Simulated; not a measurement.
**Si2Ni (Fm-3m): modes against uniaxial strain along [110]**

Wanted: the shifts of the zone-centre modes of Si2Ni (Fm-3m) with strain.

Calculated with an electronic-structure code; DFT PBEsol, scalar-relativistic, plane waves, PAW; PAW set soft_1.

## (1) The starting structure

It takes space group Fm-3m (No. 225, cubic). The conventional cell has a = 5.406 Å, b = 5.406 Å, c = 5.406 Å, α = 90.00°, β = 90.00°, γ = 90.00°. Nearest to Si lie 4 Ni at 2.34 Å. Nearest to Ni lie 8 Si at 2.34 Å. Farther neighbours are not listed.

## (2) Bringing the structure to rest

The cell and atoms are relaxed, since residual forces and stress would shift the frequencies.

File input.yaml:

```yaml
crystal:
  lattice:
    - [0.0, 2.703, 2.703]
    - [2.703, 0.0, 2.703]
    - [2.703, 2.703, 0.0]
  atoms:
    - { symbol: Si, position: [0.25, 0.25, 0.25] }
    - { symbol: Si, position: [0.75, 0.75, 0.75] }
    - { symbol: Ni, position: [0.0, 0.0, 0.0] }
kpoints:
  mp_grid: { grid: [14, 14, 14] }
hamiltonian:
  xc: pbesol
  pseudopotentials: { kind: paw, paw: { folder: soft_1 }, xc_functional: pbe }
scf:
  occupations: { method: gaussian, width: 0.1 }
output:
  forces: true
  stress: true
  eigenvalues: true
  write_density: true
  write_potential: true
  elf: true
  volumetric_format: npy
relax:
  adjacent_minimum: "off"
  f_tol: 0.005
  max_steps: 80
  cell: { stress_tol: 0.05 }
```

The run is started by

```sh
> dft run input.yaml --threads 4 --pin off --max-ram 10240MiB --backend cpu --events-out ev --progress --plain --runs-dir out
```

Numbers of over 12 decimals in the logs are rounded to 6 here.

What it wrote:

```text
Engine: dft, aarch64-unknown-linux-gnu
Pseudopotentials: kind: paw
Pseudopotential: Si, paw, valence charge 4, recommended cutoff 420 eV (normal), soft_1/Si.paw
Pseudopotential: Ni, paw, valence charge 18, recommended cutoff 420 eV (normal), soft_1/Ni.paw
Functional definition: PBEsol
  exchange = pbesol_x
  correlation = pbesol_c
Crystal: 3 atoms, lattice volume = 39.497 Å³
Basis set: ecut = 420 eV, 749 PW (Γ), exchange–correlation on 54×54×54 points (8 copies of the dense FFT grid, shifted against one another)
Bands: 17, of which v1, the nominal top of the filled ones, is band 13 counted from 1 (12 counted from 0)
Symmetry: 48 space group operations
Space group: Fm-3m (ITA 225), of the structure as read, at distance tolerance 3.4e-5 Å
k-points: 104 of 2744
Non-local potential: Si, projectors of the file, l = 0: 2, l = 1: 2, l = 2: 1
Non-local potential: Ni, projectors of the file, l = 0: 3, l = 1: 2, l = 2: 3, l = 3: 1
PAW form: soft (Blöchl's): semilocal exchange-correlation on the pseudo side does not see the compensation charge
PAW frozen core: Si, regenerated for the run's functional, and the local potential with it (the file was generated under x = pbe(κ = 0.804, μ = 0.219515), c = pbe(β = 0.066725))
PAW frozen core: Ni, regenerated for the run's functional, and the local potential with it (the file was generated under x = pbe(κ = 0.804, μ = 0.219515), c = pbe(β = 0.066725))
PAW one-centre angular grid: Si, 110 points (default); XC on 64 Gauss nodes
PAW one-centre angular grid: Ni, 590 points (default); XC on 64 Gauss nodes
Initial density: superposition of atomic densities (chi_scale 0.1, normalization cell, long waves kept (reshape's long-wave potential 0.00 eV rms))
Initial wavefunctions: pseudopotential atomic-orbital guess
Functional: x = pbesol(κ = 0.804, μ = 0.123457), c = pbesol(β = 0.046)
SCF iter   1: F=—  HF=-7050.199425 eV  |F-HF|=—  |Δ(HF+E_count)|=         —  Δρ=8.58e-2  dr2=3.85e0  ethr=3.10e-3  ⟨swp⟩=5.5  Hψ=9162  notcnv=0
preconditioner: auto → Kerker (q_TF=auto, 2.545 Å⁻¹)  [metal: Δε(μ)=0.016 eV  Ē_g=8.842 eV  σ=0.100 eV  W_gap=0.09  n_scr=14 (ndim 8)  ℏωp=25.1 eV  f_vac=0.000  D(μ)=0.64/eV (n_scr^D=0)]
SCF iter   2: F=—  HF=-7049.673627 eV  |F-HF|=—  |Δ(HF+E_count)|=   5.26e-1  Δρ=3.86e-2  dr2=1.06e0  ethr=3.10e-3  ⟨swp⟩=2.5  Hψ=3295  notcnv=0  defer=10
SCF iter   3: F=—  HF=-7049.364257 eV  |F-HF|=—  |Δ(HF+E_count)|=   3.09e-1  Δρ=2.32e-2  dr2=2.34e-1  ethr=3.10e-3  ⟨swp⟩=2.8  Hψ=3387  notcnv=0  defer=10
SCF iter   4: F=—  HF=-7049.327848 eV  |F-HF|=—  |Δ(HF+E_count)|=   3.64e-2  Δρ=1.00e-2  dr2=2.95e-2  ethr=8.99e-4  ⟨swp⟩=2.1  Hψ=2966  notcnv=0  defer=10
SCF iter   5: F=—  HF=-7049.327288 eV  |F-HF|=—  |Δ(HF+E_count)|=   5.60e-4  Δρ=4.93e-3  dr2=8.58e-3  ethr=1.14e-4  ⟨swp⟩=2.3  Hψ=2398  notcnv=0  defer=9
SCF iter   6: F=—  HF=-7049.326815 eV  |F-HF|=—  |Δ(HF+E_count)|=   4.73e-4  Δρ=2.41e-3  dr2=2.20e-3  ethr=3.30e-5  ⟨swp⟩=1.0  Hψ=1759  notcnv=0  defer=9
SCF iter   7: F=—  HF=-7049.326601 eV  |F-HF|=—  |Δ(HF+E_count)|=   2.13e-4  Δρ=3.93e-4  dr2=6.36e-5  ethr=8.47e-6  ⟨swp⟩=1.1  Hψ=1784  notcnv=0  defer=9
SCF iter   8: F=—  HF=-7049.326607 eV  |F-HF|=—  |Δ(HF+E_count)|=   5.43e-6  Δρ=3.04e-5  dr2=4.43e-7  ethr=2.45e-7  ⟨swp⟩=2.4  Hψ=2550  notcnv=0  defer=9
SCF iter   9: F=-7049.326607 eV  HF=-7049.326607 eV  |F-HF|=1.53e-8  |Δ(HF+E_count)|=   6.82e-8  Δρ=7.89e-6  dr2=2.25e-8  ethr=3.85e-10  ⟨swp⟩=9.7  Hψ=13169  notcnv=0
SCF 1 converged in 9 iterations: F = -7049.326607 eV  dr2 = 2.25e-8
  greatest PAW one-centre occupation: 1.000 electrons in one spin orbital (limit 2), on the Ni atom at site 2 (counted from 0), in its partial waves of l = 1
relax step   1: F+E_penalty+E_count = -7049.32660673 eV  Δ(F+E_penalty+E_count) = +0.000e0 eV  max|allowed force component| = 1.234e-17 eV/Å  Δτ_max = 0.0000 Å  P = -1.280 GPa  Ω = 39.497 Å³  (9 SCF iters, dr2 threshold 1.00e-7 eV, accepted)
Crystal: 3 atoms, lattice volume = 39.320 Å³
Initial density: handed on by an earlier stage of this run
Initial wavefunctions: those handed on with the density
iter 1 solved again at ethr=8.20e-7 eV; its pass at ethr=3.10e-3 eV (dr2=2.13e-4 eV) is discarded
SCF iter   1: F=—  HF=-7049.327713 eV  |F-HF|=—  |Δ(HF+E_count)|=         —  Δρ=8.90e-4  dr2=1.91e-4  ethr=8.20e-7  ⟨swp⟩=2.1  Hψ=9513  notcnv=0
preconditioner: auto → Kerker (q_TF=auto, 2.547 Å⁻¹)  [metal: Δε(μ)=0.069 eV  Ē_g=8.274 eV  σ=0.100 eV  W_gap=0.35  n_scr=14 (ndim 8)  ℏωp=25.1 eV  f_vac=0.000  D(μ)=0.91/eV (n_scr^D=8)]
SCF iter   2: F=—  HF=-7049.327682 eV  |F-HF|=—  |Δ(HF+E_count)|=   3.10e-5  Δρ=2.43e-4  dr2=2.23e-5  ethr=7.34e-7  ⟨swp⟩=1.2  Hψ=1882  notcnv=0
SCF iter   3: F=—  HF=-7049.327678 eV  |F-HF|=—  |Δ(HF+E_count)|=   4.25e-6  Δρ=1.04e-4  dr2=6.40e-6  ethr=8.58e-8  ⟨swp⟩=1.2  Hψ=1914  notcnv=0
SCF iter   4: F=—  HF=-7049.327677 eV  |F-HF|=—  |Δ(HF+E_count)|=   9.21e-7  Δρ=6.44e-5  dr2=1.77e-6  ethr=2.46e-8  ⟨swp⟩=2.3  Hψ=2778  notcnv=0
iter 5 did not close the SCF: its close was put off for the readings that it lacked (scf_convergence_deferred on its scf_iter line)
SCF iter   5: F=-7049.327677 eV  HF=-7049.327677 eV  |F-HF|=4.30e-9  |Δ(HF+E_count)|=   3.96e-8  Δρ=1.81e-5  dr2=9.07e-8  ethr=6.80e-9  ⟨swp⟩=2.3  Hψ=2547  notcnv=0
SCF iter   6: F=-7049.327677 eV  HF=-7049.327677 eV  |F-HF|=7.93e-10  |Δ(HF+E_count)|=   1.51e-8  Δρ=3.20e-6  dr2=4.72e-9  ethr=3.49e-10  ⟨swp⟩=6.1  Hψ=10738  notcnv=0
SCF 2 converged in 6 iterations: F = -7049.327677 eV  dr2 = 4.72e-9
relax step   2: F+E_penalty+E_count = -7049.32767664 eV  Δ(F+E_penalty+E_count) = -1.070e-3 eV  max|allowed force component| = 1.018e-16 eV/Å  Δτ_max = 0.0000 Å  P = -0.584 GPa  Ω = 39.320 Å³  energy of the carried Pulay correction = +3.606e-5 eV  (6 SCF iters, dr2 threshold 3.00e-7 eV, accepted)
Crystal: 3 atoms, lattice volume = 39.172 Å³
iter 1 solved again at ethr=5.94e-7 eV; its pass at ethr=3.10e-3 eV (dr2=1.54e-4 eV) is discarded
SCF iter   1: F=—  HF=-7049.328001 eV  |F-HF|=—  |Δ(HF+E_count)|=         —  Δρ=7.58e-4  dr2=1.38e-4  ethr=5.94e-7  ⟨swp⟩=2.1  Hψ=9406  notcnv=0
preconditioner: auto → Kerker (q_TF=auto, 2.548 Å⁻¹)  [metal: Δε(μ)=0.059 eV  Ē_g=8.301 eV  σ=0.100 eV  W_gap=0.30  n_scr=14 (ndim 8)  ℏωp=25.2 eV  f_vac=0.000  D(μ)=0.91/eV (n_scr^D=8)]
SCF iter   2: F=—  HF=-7049.327977 eV  |F-HF|=—  |Δ(HF+E_count)|=   2.44e-5  Δρ=2.05e-4  dr2=1.58e-5  ethr=5.32e-7  ⟨swp⟩=1.2  Hψ=1876  notcnv=0
SCF iter   3: F=—  HF=-7049.327974 eV  |F-HF|=—  |Δ(HF+E_count)|=   2.89e-6  Δρ=8.80e-5  dr2=4.53e-6  ethr=6.09e-8  ⟨swp⟩=1.2  Hψ=1929  notcnv=0
SCF iter   4: F=—  HF=-7049.327973 eV  |F-HF|=—  |Δ(HF+E_count)|=   6.02e-7  Δρ=5.41e-5  dr2=1.26e-6  ethr=1.74e-8  ⟨swp⟩=2.3  Hψ=2789  notcnv=0
iter 5 did not close the SCF: its close was put off for the readings that it lacked (scf_convergence_deferred on its scf_iter line)
SCF iter   5: F=-7049.327973 eV  HF=-7049.327973 eV  |F-HF|=2.11e-9  |Δ(HF+E_count)|=   2.63e-8  Δρ=1.52e-5  dr2=6.30e-8  ethr=4.83e-9  ⟨swp⟩=2.3  Hψ=2573  notcnv=0
SCF iter   6: F=-7049.327973 eV  HF=-7049.327973 eV  |F-HF|=4.99e-10  |Δ(HF+E_count)|=   1.08e-8  Δρ=2.60e-6  dr2=3.21e-9  ethr=2.42e-10  ⟨swp⟩=6.0  Hψ=10247  notcnv=0
SCF 3 converged in 6 iterations: F = -7049.327973 eV  dr2 = 3.21e-9
relax step   3: F+E_penalty+E_count = -7049.32797342 eV  Δ(F+E_penalty+E_count) = -2.968e-4 eV  max|allowed force component| = 6.553e-17 eV/Å  Δτ_max = 0.0000 Å  P = +0.009 GPa  Ω = 39.172 Å³  energy of the carried Pulay correction = +6.624e-5 eV  (6 SCF iters, dr2 threshold 3.00e-7 eV, accepted)
Initial wavefunctions: pseudopotential atomic-orbital guess (no wavefunctions were taken with the density)
iter 1 solved again at ethr=5.64e-7 eV; its pass at ethr=3.10e-3 eV (dr2=1.47e-4 eV) is discarded
SCF iter   1: F=—  HF=-7049.327894 eV  |F-HF|=—  |Δ(HF+E_count)|=         —  Δρ=6.70e-6  dr2=4.62e-9  ethr=5.64e-7  ⟨swp⟩=2.9  Hψ=13885  notcnv=0
eigensolver tolerance schedule: the retry pair's looser diagonalisation over-reported the residual by 31759.58 of it (diagonalisation noise at an unbounded share of the residual, at the tolerance the schedule requests for it); recorded, not acted on — ethr = c·dr2/N_el stays at c = 1.0e-1
preconditioner: auto → Kerker (q_TF=auto, 2.548 Å⁻¹)  [metal: Δε(μ)=0.062 eV  Ē_g=8.302 eV  σ=0.100 eV  W_gap=0.32  n_scr=14 (ndim 8)  ℏωp=25.2 eV  f_vac=0.000  D(μ)=0.90/eV (n_scr^D=8)]
SCF iter   2: F=—  HF=-7049.327908 eV  |F-HF|=—  |Δ(HF+E_count)|=   1.45e-5  Δρ=4.68e-6  dr2=5.44e-9  ethr=1.78e-11  ⟨swp⟩=3.1  Hψ=4130  notcnv=0
SCF iter   3: F=—  HF=-7049.327908 eV  |F-HF|=—  |Δ(HF+E_count)|=   1.15e-9  Δρ=1.73e-6  dr2=1.02e-9  ethr=1.78e-11  ⟨swp⟩=1.0  Hψ=1768  notcnv=0
SCF iter   4: F=—  HF=-7049.327908 eV  |F-HF|=—  |Δ(HF+E_count)|=  3.48e-10  Δρ=6.02e-7  dr2=1.54e-10  ethr=3.90e-12  ⟨swp⟩=2.4  Hψ=2628  notcnv=0
iter 5 did not close the SCF: its close was put off for the readings that it lacked (scf_convergence_deferred on its scf_iter line)
SCF iter   5: F=-7049.327908 eV  HF=-7049.327908 eV  |F-HF|=1.82e-11  |Δ(HF+E_count)|=  2.82e-11  Δρ=1.67e-7  dr2=1.40e-11  ethr=1.00e-12  ⟨swp⟩=1.0  Hψ=1770  notcnv=0
SCF iter   6: F=-7049.327908 eV  HF=-7049.327908 eV  |F-HF|=3.64e-12  |Δ(HF+E_count)|=  3.64e-12  Δρ=8.45e-8  dr2=3.02e-12  ethr=1.00e-12  ⟨swp⟩=4.1  Hψ=7659  notcnv=0
SCF 4 converged in 6 iterations: F = -7049.327908 eV  dr2 = 3.02e-12
relax step   4: F+E_penalty+E_count = -7049.32790828 eV  Δ(F+E_penalty+E_count) = +6.514e-5 eV  max|allowed force component| = 9.560e-17 eV/Å  Δτ_max = 0.0000 Å  P = +0.009 GPa  Ω = 39.172 Å³  stress off target by 8.81e-3 GPa  SCF on the basis re-selected at this cell (its energy is not comparable with the rows above)  (6 SCF iters)
basis re-selected at this cell: Δ(F+E_penalty+E_count) = +6.514e-5 eV, ΔP = +0.000 GPa vs the last step (what re-selecting the basis moved, of the pressure what is left beyond the Pulay correction that the steps carried, after the strain that the cell walked since its last selection, with what the two solves' SCF thresholds leave and, on support functions, any second-order correction that the steps lacked; it is no m [...]
SCF converged after 6 iterations
Free energy (F): -7049.327908 eV
Harris-Foulkes:  -7049.327908 eV  (|F-HF|=3.64e-12)
Internal energy: -7049.323387 eV  (E = F + TS)
E sigma→0 (E₀):  -7049.325648 eV
Entropy (-TS):   -0.004521 eV (-1.507 meV/atom)
Fermi energy:    13.308493 eV
--- Per-component energies (eV) ---
  E_band       = -344.493026
  E_kinetic    = 430.028291
  E_local      = -4195.975913  (includes V_loc(G=0)·N_el)
  E_nonlocal   = -75.331333
  E_hartree    = 2169.342137
  E_xc         = -228.537638
  E_vxc        = -247.083205  (∫ρ·V_xc dr)
  E_paw        = -2614.284414  (= ΣΔE_a)
  E_vpaw       = -594.815933  (= ΣTr[D̂ρ^β])
  E_aug_tail   = 0.000930  (compensation charges beyond the density's cutoff)
  E_ewald      = -2534.825858
  E_core_change = 0.260411  (= ΣΔE_core)
  E_smearing   = -0.004521  (= −TS)
  E_closure    = -0.000000  (closes the sum)
  Σ components = -7049.327908   (vs F -7049.327908, Δ=0.00e0)
--- Forces (eV/Å), atoms counted from 1 ---
  atom   1  Si    -0.00000000     0.00000000     0.00000000
  atom   2  Si     0.00000000     0.00000000    -0.00000000
  atom   3  Ni     0.00000000    -0.00000000    -0.00000000
  max |Σ_I F_I| component: 7.40e-17 eV/Å
--- Stress (GPa, compression-positive) ---
        0.008808      -0.000000      -0.000000
       -0.000000       0.008808      -0.000000
       -0.000000      -0.000000       0.008808
  P = ⅓ Tr σ = 0.0088 GPa (0.088 kbar)
--- Band table (eV; the first three rows and the last of 104) ---
  k-point 0: bands = [... 9 lower, 9.6981, 13.0308, 14.9962, 14.9962, 14.9962, 15.4652, 15.4652, 15.4652]
  k-point 1: bands = [... 9 lower, 9.6831, 12.9246, 14.0970, 14.5477, 14.5477, 15.9287, 15.9287, 16.5444]
  k-point 2: bands = [... 9 lower, 9.6473, 12.1500, 13.9095, 13.9630, 13.9630, 16.2572, 16.2572, 17.3195]
  k-point 103: bands = [... 9 lower, 9.5218, 9.5989, 10.0393, 10.7780, 14.8311, 16.2454, 17.2375, 19.1423]
--- Relaxed structure (3 steps of the walk, 3 accepted, 1 SCFs on fresh bases) ---
  F+E_penalty+E_count = -7049.32790828 eV   max|allowed force component| = 9.560e-17 eV/Å   (the final SCF, on the basis selected at the relaxed cell)
  cell:  # Å, volume = 39.1721 Å³
    - [0, 2.695560, 2.695560]
    - [2.695560, 0, 2.695560]
    - [2.695560, 2.695560, 0]
  atoms:
    - { symbol: Si, position: [0.25, 0.25, 0.25] }
    - { symbol: Si, position: [0.750000, 0.750000, 0.750000] }
    - { symbol: Ni, position: [0, 0, 0] }
```

The job ended after 4.2 s (4 threads of Arm Neoverse V2, shared host; peak memory 0.43 GiB).

This run has no spin polarisation, although Ni can carry a moment.

Relaxation path:

```
step  energy less that of the first step (eV)  largest force component (eV/Å)  pressure (GPa)  volume (Å³)
   1                                   0.0000                          0.0000           -1.28        39.50
   2                                  -0.0011                          0.0000           -0.58        39.32
   3                                  -0.0014                          0.0000            0.01        39.17
  4*                                  -0.0013                          0.0000            0.01        39.17
```

Relaxation steps marked * repeat the geometry before them on a plane-wave basis chosen anew for their cell, so energy and pressure can jump there.

The run keeps the 48 symmetry operations that it works with, so distortions that break them were not tested.

```
conventional cell, symmetrised  before  after  change
                         a (Å)   5.406  5.391  -0.3 %
                         b (Å)   5.406  5.391  -0.3 %
                         c (Å)   5.406  5.391  -0.3 %
              volume (Å³/atom)   13.17  13.06  -0.8 %
```

The relaxed structure:

```cif
data_structure
_symmetry_space_group_name_H-M 'P 1'
_symmetry_Int_Tables_number 1
_cell_length_a 3.8121
_cell_length_b 3.8121
_cell_length_c 3.8121
_cell_angle_alpha 60.000
_cell_angle_beta 60.000
_cell_angle_gamma 60.000
_cell_volume 39.17
loop_
_atom_site_label
_atom_site_type_symbol
_atom_site_fract_x
_atom_site_fract_y
_atom_site_fract_z
_atom_site_occupancy
Si1 Si 0.25000 0.25000 0.25000 1
Si2 Si 0.75000 0.75000 0.75000 1
Ni3 Ni 0.00000 0.00000 0.00000 1
```

This step gave:

* pressure: 0.008808 GPa
* volume per atom: 13.06 Å³
* gap on the k-mesh: 0 eV

Valence density in the ac plane of a cell with a along [110], b along [-110] and c along [001] of the cube at fractional y = 0.000, with atoms of Si and Ni within 0.2 Å of it. It is the smooth field of the valence electrons, not physical close to the nuclei.

Ten steps, logarithmic in the rise over the least value, from '0' (0 e/Å³) to '9' (44 e/Å³), each cell a mean:
```
862111112687411111148
421111111243211111123
111110111111111001111
001100011000010000100
000000000000000000000
000011100000000110000
000001000000000110000
000011100000000110000
000011100000001111000
000100010000000000000
001100011000111001110
211110111122111111112
641111111465211111125
962111112798411111148
```
Columns run along a (7.6 Å), rows up along c (5.4 Å), edges of the conventional cell, whose origin can differ from the input's. Atoms in or near the plane, at fractional coordinates: Si at (0.25, 0.25), Si at (0.75, 0.25), Si at (0.25, 0.75), Si at (0.75, 0.75), Ni at (0.00, 0.00), Ni at (0.50, 0.00).

ELF in the ac plane of a cell with a along [110], b along [-110] and c along [001] of the cube at fractional y = 0.000, with atoms of Si and Ni within 0.2 Å of it. It is the smooth field of the valence electrons, not physical close to the nuclei.

Ten even steps from '_' (0.02) to '@' (0.91), each cell a mean:
```
%%==::++####**==::==%%**::--**####**----##
--::==####**####==::--::::++##****##++::::
::--**##++==++##**--::::==##**====**##==::
::==**++--==--++++--::--++**========**==--
..::--==========--::....--============::..
____::==******==::______..--++****++--..__
____..--****++--..________::++****==::____
____..==**##**--..________::++****++::____
__..::==++++++==::..____..--++++++==--..__
::--====--==--====--::::==++==----==++--::
::==****======****==::--++**++====++##++--
::::++##++==**##++::::::--**##==++####--::
++----**##**##**--::++==::==########==::==
@@++::==******==::++@@%%--::++****++::--%%
```
Columns run along a (7.6 Å), rows up along c (5.4 Å), edges of the conventional cell, whose origin can differ from the input's. Atoms in or near the plane, at fractional coordinates: Si at (0.25, 0.25), Si at (0.75, 0.25), Si at (0.25, 0.75), Si at (0.75, 0.75), Ni at (0.00, 0.00), Ni at (0.50, 0.00).

Electrostatic potential energy in the ac plane of a cell with a along [110], b along [-110] and c along [001] of the cube at fractional y = 0.000, with atoms of Si and Ni within 0.2 Å of it. With pseudopotentials it is smooth inside the atoms' cores, unlike the true potential.

Ten even steps from '0' (-22 eV) to '9' (16 eV), each cell a mean:
```
845887884486378778736
347631367433574115753
787302037878860210688
997217127999850540589
998400048999971002799
999854589999987447899
999988899999998889999
999887889999998778999
998631368999984115899
998302038999960110699
997217127999850540589
567400047656761002776
436754576343476447743
954888884598378888638
```
Columns run along a (7.6 Å; values clipped at the 3rd and 97th percentile), rows up along c (5.4 Å), edges of the conventional cell, whose origin can differ from the input's. Atoms in or near the plane, at fractional coordinates: Si at (0.25, 0.25), Si at (0.75, 0.25), Si at (0.25, 0.75), Si at (0.75, 0.75), Ni at (0.00, 0.00), Ni at (0.50, 0.00).

In this step the volume went from 13.17 to 13.06 Å³/atom.

## (3) Tight relaxation

Phonons need small forces and stress, so the relaxation is finished with tight tolerances on 16×16×16 k points.

File input.yaml:

```yaml
crystal:
  lattice:
    - [0.0, 2.6955601038, 2.6955601038]
    - [2.6955601038, 0.0, 2.6955601038]
    - [2.6955601038, 2.6955601038, 0.0]
  atoms:
    - { symbol: Si, position: [0.25, 0.25, 0.25] }
    - { symbol: Si, position: [0.75, 0.75, 0.75] }
    - { symbol: Ni, position: [0.0, 0.0, 0.0] }
kpoints:
  mp_grid: { grid: [16, 16, 16] }
hamiltonian:
  xc: pbesol
  pseudopotentials: { kind: paw, paw: { folder: soft_1 }, xc_functional: pbe }
scf:
  occupations: { method: methfessel_paxton, width: 0.2 }
output:
  forces: true
  stress: true
  eigenvalues: true
relax:
  adjacent_minimum: "off"
  f_tol: 0.001
  max_steps: 60
  cell: { stress_tol: 0.01 }
```

What it wrote:

```text
[...]
Crystal: 3 atoms, lattice volume = 39.172 Å³
Basis set: ecut = 420 eV, 749 PW (Γ), exchange–correlation on 54×54×54 points (8 copies of the dense FFT grid, shifted against one another)
Bands: 17, of which v1, the nominal top of the filled ones, is band 13 counted from 1 (12 counted from 0)
Symmetry: 48 space group operations
[...]
k-points: 145 of 4096
[...]
k-point 144: bands = [... 9 lower, 9.4745, 9.6002, 10.0423, 10.8040, 15.5183, 15.5183, 17.8402, 18.4974]
--- Relaxed structure (3 steps of the walk, 3 accepted, 1 SCFs on fresh bases) ---
[...]
cell:  # Å, volume = 39.1387 Å³
    - [0, 2.694794, 2.694794]
    - [2.694794, 0, 2.694794]
    - [2.694794, 2.694794, 0]
  atoms:
    - { symbol: Si, position: [0.25, 0.25, 0.25] }
    - { symbol: Si, position: [0.750000, 0.750000, 0.750000] }
    - { symbol: Ni, position: [0, 0, 0] }
[key lines of the parts left out:]
SCF converged after 6 iterations
Free energy (F): -7049.325919 eV
Fermi energy:    13.274193 eV
P = ⅓ Tr σ = -0.0003 GPa (-0.003 kbar)
```

The job ended after 5.1 s (4 threads; peak memory 0.45 GiB; 19 s of CPU time).

Little changed from the start: no atom moved by 0.005 Å and no cell edge by 0.1 %.

Numbers from this step:

- pressure: -3.20e-4 GPa
- volume per atom: 13.05 Å³

The forces vanish by symmetry and the pressure is 0.000 GPa, within the tolerances set. The cell now holds 13.05 Å³/atom.

[end of part 1 of 3]

[Logs are printed without paths, hosts, clocks, repeated set-up lines and the standing remarks that a program may print on its own settings, such as how far it seeks lower states.]

[Hosts, paths, dates, database ids (printed as entryN), source tags and the programs' standing remarks are cut or masked in the printed files.]
